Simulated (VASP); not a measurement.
A run of VASP 6.6.1:

File INCAR:

```
SYSTEM = Te2Pt
  ALGO = Fast
  EDIFF = 1E-4
  EDIFFG = -0.08
  ENCUT = 520
  GGA = PE
  IBRION = 2
  ISIF = 3
  ISMEAR = 0
  LASPH = .True.
  LCHARG = .False.
  LREAL = .False.
  LWAVE = .False.
  NELM = 60
  NSW = 24
  PREC = Normal
  SIGMA = 0.15
```

File KPOINTS:

```
k-points
0
Gamma
  6 6 3
  0 0 0
```

POSCAR

```
Te2Pt
1.0
    3.3834782000      0.0000000000      0.0000000000
    0.0000000000      3.3834782000      0.0000000000
    0.0000000000      0.0000000000      6.9809648500
Te Pt
2 1
Direct
    0.5000000000      0.5000000000      0.2949999900
    0.5000000000      0.5000000000      0.7050000100
    0.0000000000      0.0000000000      0.0000000000
```

Potentials or basis: VASP PAW PBE potentials, release 64 (Te, Pt).

Launch:

```bash
$ cat potpaw_PBE.64/Te/POTCAR potpaw_PBE.64/Pt/POTCAR > POTCAR
$ mpirun -np 1 vasp_std > vasp.out
```

Hardware: 1 thread of AMD EPYC 9R45 96-Core Processor (Zen 5), on a shared host.

Q: How long does it take, and how much memory?

A: Wall time 61 s on 1 thread of AMD EPYC 9R45 96-Core Processor (Zen 5), on a shared host, peak memory 0.13 GiB. Counts: scf iterations 108, k points 20, ion steps 21.
